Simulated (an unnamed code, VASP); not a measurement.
One calculation of LiS, two programs

```xyz
4
Lattice="3.2170 0.0000 0.0000 0.0000 3.2170 0.0000 0.0000 0.0000 30.0000" Properties=species:S:1:pos:R:3 pbc="T T T"
Li    0.0000    0.0000   15.0000
Li    1.6085    1.6085   15.0000
S     0.0000    1.6085   16.7279
S     1.6085    0.0000   13.2721
```

The cell was built by a generator and needn't be a form met in nature.

Alike in both runs: functional PBE; dispersion D3(BJ); k mesh 14 × 14 × 1; occupations gaussian, width 0.1 eV; no spin polarisation.

The unnamed code relaxed the structure, and its values are those at the end. VASP's run is a single point on that final structure, the one shown.

|  | VASP | unnamed code |
| --- | --- | --- |
| version | VASP 6.6.1 | unnamed code |
| potentials or method | VASP PAW PBE potentials, release 64 (Li_sv, S) | scalar-relativistic, plane waves, PAW |
| plane-wave cutoff (eV) | 520 | 420 |
| valence electrons in the cell | 18 | 18 |

VASP gave:

| Property | Result |
| --- | --- |
| gap on the k mesh at the Fermi level (eV) | none |
| work function, face that differs most (eV) | 6.83 |

**Question.** Estimate the unnamed code's values.

**Answer.** gap on the k mesh at the Fermi level (eV): none; work function, face that differs most (eV): 6.84.

A gap of «none» marks a metal or a gap that the smearing closes. The functional is the same, so the differences come from potentials, cutoffs and numerics.
